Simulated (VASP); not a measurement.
Write the native input for VASP 6.6.1 that does the following.

```
Task                   : single point
Functional             : PBE
Potentials or basis    : VASP PAW PBE potentials, release 64 (Cs_sv, I)
Cutoff                 : 520 eV
k mesh                 : 4 × 4 × 4
Occupations            : gaussian, width 0.001 eV
Spin                   : no spin polarisation
Dipole correction      : no
Further INCAR settings : ALGO = Normal; EDIFF = 1e-07; NBANDS = 15
```

The structure of CsI lies in POSCAR:

```
CsI
1.0
    0.0000000000      3.8932108931      3.8932108931
    3.8932108931      0.0000000000      3.8932108931
    3.8932108931      3.8932108931      0.0000000000
Cs I
1 1
Direct
    0.0000000000      0.0000000000      0.0000000000
    0.5000000000      0.5000000000      0.5000000000
```

The cell was built by a generator and needn't be a form met in nature.

One way to write it, as run:

INCAR

```
PREC     = Accurate       # precision mode
ENCUT    = 520            # plane-wave cutoff, eV
EDIFF    = 1E-7           # SCF threshold, eV
ISMEAR   = 0              # smearing method
SIGMA    = 0.001          # smearing width, eV
LREAL    = False          # projectors in reciprocal space
LASPH    = True           # aspherical terms in the spheres
NELM     = 100            # most SCF steps
ALGO     = Normal         # electronic algorithm
ISIF     = 2              # what is computed and relaxed
LWAVE    = False          # write WAVECAR
LCHARG   = False          # write CHGCAR
GGA      = PE             # functional
NBANDS   = 15             # bands
```

KPOINTS

```
Automatic mesh
0
Gamma
  4 4 4
```

Potentials or basis: VASP PAW PBE potentials, release 64 (Cs_sv, I).

The run is started by

```console
$ cat potpaw_PBE.64/Cs_sv/POTCAR potpaw_PBE.64/I/POTCAR > POTCAR
$ mpirun -np 1 vasp_std > vasp.out
```

It gave:

```
Pressure               : 0.3 GPa
Band gap on the k mesh : 3.91 eV, direct
```

Caveat: spin-orbit coupling is left out, which moves the levels of the heavy elements.

Run time: 24 s on 1 thread of Intel(R) Xeon(R) Platinum 8488C (Sapphire Rapids), with other jobs on the host, peak memory 0.25 GiB.
